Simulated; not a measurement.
Input

```yaml
crystal:
  lattice:
    - [4.3925764712, 0.0, 0.0]
    - [-2.1962882356, 3.8040828121, 0.0]
    - [0.0, 0.0, 2.3576990209]
  atoms:
    - { symbol: V, position: [1.0, 1.0, 0.0] }
    - { symbol: V, position: [0.3333333333, 0.6666666667, 0.5] }
    - { symbol: V, position: [0.6666666667, 0.3333333333, 0.5] }
hamiltonian:
  xc: pbe
  pseudopotentials:
    kind: paw
    paw:
      V: "pseudopotentials/V.paw"
basis:
  ecutwfc: 420
  fft_grid_basis: typed
kpoints:
  mp_grid: { grid: [11, 11, 17], shift: [0, 0, 0] }
magnetization:
  spin_polarized: false
scf:
  occupations: { method: fermi_dirac, width: 0.1 }
output:
  stress: true
```

Terminal output

```
Engine: dft, x86_64-unknown-linux-gnu
Pseudopotentials: kind: paw
Pseudopotential: V, paw, valence charge 13, recommended cutoff 420 eV (normal) 
Functional definition: PBE
  parameter kappa = 0.804
  parameter beta = 0.06672455060314922
  exchange = pbe_x(kappa = kappa, mu = beta*pi^2/3)
  correlation = pbe_c(beta = beta)
Crystal: 3 atoms, lattice volume = 39.397 Å³
Basis set: ecut = 420 eV, 769 PW (Γ)
Bands: 24, of which v1, the nominal top of the filled ones, is band 20 counted from 1 (19 counted from 0)
Symmetry: 24 space group operations
Space group: P6/mmm (ITA 191), of the structure as read, at distance tolerance 3.4e-5 Å
k-points: 144 of 2057
Non-local potential: V, projectors of the file, l = 0: 3, l = 1: 2, l = 2: 3, l = 3: 1
PAW form: soft (Blöchl's): semilocal exchange-correlation on the pseudo side does not see the compensation charge
PAW one-centre angular grid: V, 590 points (default); XC on 64 Gauss nodes
Initial density: superposition of atomic densities (neutral atoms: chi_scale 0, normalization atom), corrected by the library's trained network
Initial wavefunctions: pseudopotential atomic-orbital guess
Functional: x = pbe(κ = 0.804, μ = 0.2195149727645171), c = pbe(β = 0.06672455060314922)
SCF iter   1: F=—  HF=-8736.864941 eV  |F-HF|=—  |Δ(HF+E_count)|=         —  Δρ=8.32e-3  dr2=2.68e-2  ethr=1.77e-3  ⟨swp⟩=3.4  Hψ=11002  notcnv=0
SCF iter   2: F=—  HF=-8736.864175 eV  |F-HF|=—  |Δ(HF+E_count)|=   7.66e-4  Δρ=5.31e-3  dr2=1.23e-2  ethr=6.87e-5  ⟨swp⟩=1.0  Hψ=4608  notcnv=0
SCF iter   3: F=—  HF=-8736.863721 eV  |F-HF|=—  |Δ(HF+E_count)|=   4.55e-4  Δρ=1.03e-3  dr2=3.08e-4  ethr=3.16e-5  ⟨swp⟩=1.8  Hψ=3679  notcnv=0
SCF iter   4: F=—  HF=-8736.863630 eV  |F-HF|=—  |Δ(HF+E_count)|=   9.03e-5  Δρ=1.97e-4  dr2=9.08e-6  ethr=7.90e-7  ⟨swp⟩=2.7  Hψ=6764  notcnv=0
SCF iter   5: F=—  HF=-8736.863629 eV  |F-HF|=—  |Δ(HF+E_count)|=   1.49e-6  Δρ=4.03e-5  dr2=2.88e-7  ethr=2.33e-8  ⟨swp⟩=3.0  Hψ=6987  notcnv=0
SCF iter   6: F=-8736.863629 eV  HF=-8736.863629 eV  |F-HF|=1.47e-8  |Δ(HF+E_count)|=   2.26e-7  Δρ=1.21e-5  dr2=3.88e-8  ethr=2.56e-10  ⟨swp⟩=4.0  Hψ=10663  notcnv=0
SCF 1 converged in 6 iterations: F = -8736.863629 eV  dr2 = 3.88e-8
SCF converged after 6 iterations
Free energy (F): -8736.863629 eV
Harris-Foulkes:  -8736.863629 eV  (|F-HF|=1.47e-8)
Internal energy: -8736.744174 eV  (E = F + TS)
E sigma→0 (E₀):  -8736.803902 eV
Entropy (-TS):   -0.119455 eV (-39.818 meV/atom)
Fermi energy:    17.232215 eV
--- Per-component energies (eV) ---
  E_band       = -414.047953
  E_kinetic    = 1012.790566
  E_local      = -2659.409330  (includes V_loc(G=0)·N_el)
  E_nonlocal   = -135.112628
  E_hartree    = 1230.406906
  E_xc         = -392.358546
  E_vxc        = -497.526959  (∫ρ·V_xc dr)
  E_paw        = -3339.651539  (= ΣΔE_a)
  E_vpaw       = -595.615067  (= ΣTr[D̂ρ^β])
  E_aug_tail   = 0.000767  (compensation charges beyond the density's cutoff)
  E_ewald      = -4453.410370
  E_smearing   = -0.119455  (= −TS)
  E_closure    = -0.000000  (closes the sum)
  Σ components = -8736.863629   (vs F -8736.863629, Δ=0.00e0)
--- Stress (GPa, compression-positive) ---
        7.498728      -0.000000      -0.000000
        0.000000       7.498728      -0.000000
       -0.000000      -0.000000       7.886818
  P = ⅓ Tr σ = 7.6281 GPa (76.281 kbar)
```

Time and hardware: the PBE equation of state behind this (3 atoms in its input) took 10 s (wall time) on one thread (processor not recorded). The program was a development build.
